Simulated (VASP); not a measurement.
# BN: relaxed cell and band gap, by functional

BN, P6_3/mmc (no. 194), 4 atoms in the cell.

| Functional | Volume (Å³/atom) | Change from the starting volume (fraction) | Gap, path and mesh (eV) | Time (s) |
|---|---|---|---|---|
| vdW-DF2 | 9.44 | 0.052 | 4.37 | 1144 |
| rev-vdW-DF2 | 8.82 | -0.016 | 4.16 | 768 |
| vdW-DF-cx | 8.72 | -0.028 | 4.14 | 854 |
| vdW-DF3-opt1 | 8.72 | -0.027 | 4.13 | 1410 |
| vdW-DF3-opt2 | 8.73 | -0.026 | 4.12 | 1312 |

## Input of the first row

INCAR.step1:
```
PREC = Accurate
ENCUT = 600
EDIFF = 1E-7
ISMEAR = 0
SIGMA = 0.02
LREAL = False
LASPH = True
GGA_COMPAT = False
ALGO = Normal
NELM = 150
ISIF = 3
LWAVE = False
LCHARG = False
GGA = ML
LUSE_VDW = True
AGGAC = 0.0
ZAB_VDW = -1.8867
IBRION = 2
EDIFFG = -0.002
NSW = 60
KPAR = 4
```

INCAR.step2, as INCAR.step1 but for:
```
- NSW = 60
+ NSW = 40
```

INCAR.step3, as INCAR.step2 but for:
```
- ISIF = 3
- IBRION = 2
- EDIFFG = -0.002
- NSW = 40
+ ISIF = 2
+ NBANDS = 16
```

KPOINTS:
```
k-points
0
Gamma
  8 8 3
```

KPOINTS_OPT:
```
path GMKGALHA,LM,KH
8
line-mode
reciprocal
 0.0000000000  0.0000000000  0.0000000000  G
 0.5000000000  0.0000000000  0.0000000000  M

 0.5000000000  0.0000000000  0.0000000000  M
 0.3333333333  0.3333333333  0.0000000000  K

 0.3333333333  0.3333333333  0.0000000000  K
 0.0000000000  0.0000000000  0.0000000000  G

 0.0000000000  0.0000000000  0.0000000000  G
 0.0000000000  0.0000000000  0.5000000000  A

 0.0000000000  0.0000000000  0.5000000000  A
 0.5000000000  0.0000000000  0.5000000000  L

 0.5000000000  0.0000000000  0.5000000000  L
 0.3333333333  0.3333333333  0.5000000000  H

 0.3333333333  0.3333333333  0.5000000000  H
 0.0000000000  0.0000000000  0.5000000000  A

 0.5000000000  0.0000000000  0.5000000000  L
 0.5000000000  0.0000000000  0.0000000000  M

 0.3333333333  0.3333333333  0.0000000000  K
 0.3333333333  0.3333333333  0.5000000000  H
```

POSCAR.step1:
```
BN
1.0
    2.4982400000      0.0000000000      0.0000000000
   -1.2491200000      2.1635393048      0.0000000000
    0.0000000000      0.0000000000      6.6357000000
N B
2 2
Direct
    0.6666666667      0.3333333333      0.2500000000
    0.3333333333      0.6666666667      0.7500000000
    0.6666666667      0.3333333333      0.7500000000
    0.3333333333      0.6666666667      0.2500000000
```

Commands (each step's output is kept before the next begins):
```
cat potpaw_PBE.64/N/POTCAR potpaw_PBE.64/B/POTCAR > POTCAR
cp INCAR.step1 INCAR
cp POSCAR.step1 POSCAR
mpirun -np 4 vasp_std > vasp.out
cp CONTCAR POSCAR
rm WAVECAR CHG
cp INCAR.step2 INCAR
mpirun -np 4 vasp_std > vasp.out
cp CONTCAR POSCAR
rm WAVECAR CHG
cp INCAR.step3 INCAR
mpirun -np 4 vasp_std > vasp.out
```

Changes of the last row against the first:
```
(all steps)
- GGA = ML
+ GGA = MK
+ PARAM1 = 0.1234568
+ PARAM2 = 0.58
+ IVDW_NL = 4
```

VASP 6.6.1 took 1144 s on 4 cores (Intel Xeon Platinum 8259CL @ 2.50GHz (Skylake/Cascade Lake)), a shared host.
